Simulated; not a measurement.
PbI2, CdCl2 type, relaxed with r2SCAN+rVV10, was run in a plane-wave code under altered settings. All numbers are computed, without spin polarisation but where a row says otherwise.

```
Pb I
1.0
     2.28165    1.31731    7.08126
    -2.28165    1.31731    7.08126
     0.00000   -2.63463    7.08126
Pb I
1 2
Direct
  0.00000 0.00000 0.00000
  0.24491 0.24491 0.24491
  0.75509 0.75509 0.75509
```

The base run's other keys:
```yaml
kpoints:
  mp_grid: { grid: [4, 4, 4] }
hamiltonian:
  xc: hse06
scf:
  occupations: { method: fixed }
  n_extra_bands: 4
```

It takes 18 iterations with 2519 plane waves at 420 eV and 13 k points, and leaves a mean stress of +0.74 GPa. The gap over this mesh is 2.947 eV. It ran on 4 threads of Arm Neoverse V1 (shared host).

Outcomes, with energy and stress as changes against the base:

| setting | outcome | ΔF (meV/atom) | Δ mean stress (GPa) | gap on the mesh (eV) | iterations | wall time |
| --- | --- | --- | --- | --- | --- | --- |
| PBE hybrid, exx coeff 0.35, omega 0.1 1/Å | converged | – | -0.2 | 3.656 | 17 | 34 s |
| PBE hybrid, exx coeff 1.0, omega 0.3 1/Å | converged | – | -1.2 | 4.558 | 27 | 45 s |
| PBE hybrid, exx coeff 0.75, omega 0.2078 1/Å | converged | – | -0.9 | 4.508 | 25 | 40 s |
| PBE hybrid, exx coeff -0.2, unscreened | refused | – | – | – | – | 0.02 s |
| basis.ecutwfc: 0 | refused | – | – | – | – | 1 s |
| scf.n_extra_bands: 0 | converged | 0.0 | 0.0 | 2.947 | 16 | 30 s |

A dash marks a value that wasn't obtained or can't be compared. Stress is positive in compression. The base took 33 s.

- PBE hybrid, exx coeff 0.35, omega 0.1 1/Å. That is 35 % exact exchange, screened with ω = 0.1 1/Å, against HSE06's 25 % screened at 0.208 1/Å. The mean stress moves by -0.2 GPa and the gap on the mesh by +0.709 eV (to 3.656). Totals of different functionals aren't comparable. The program warns that on this mesh the truncation of the exchange isn't bounded, so part of the change can be an error of the mesh.
- PBE hybrid, exx coeff 1.0, omega 0.3 1/Å. That is 100 % exact exchange, screened with ω = 0.3 1/Å, against HSE06's 25 % screened at 0.208 1/Å. The mean stress moves by -1.2 GPa and the gap on the mesh by +1.611 eV (to 4.558). Totals of different functionals aren't comparable.
- PBE hybrid, exx coeff 0.75, omega 0.2078 1/Å. That is 75 % exact exchange, screened with ω = 0.2078 1/Å, against HSE06's 25 % screened at 0.208 1/Å. The mean stress moves by -0.9 GPa and the gap on the mesh by +1.562 eV (to 4.508). Totals of different functionals aren't comparable.
- PBE hybrid, exx coeff -0.2, unscreened. It is rejected at once. Error: invalid value for `hamiltonian.xc.exx.coeff`: must be finite and in (0, 1]; got -0.2
- basis.ecutwfc: 0. The input is refused before any iteration. Error: invalid value for `basis.ecutwfc`: must be finite and > 0; got 0 eV

Within 1 meV an atom, 0.1 GPa and 0.005 eV of the base stay: scf.n_extra_bands: 0.

Spin-orbit coupling is left out; in compounds of Pb, Bi, Tl or Hg it can lower a gap by up to about 1 eV, split its edges or invert the bands.

The program warns that its thresholds are loose for a hybrid's stress.
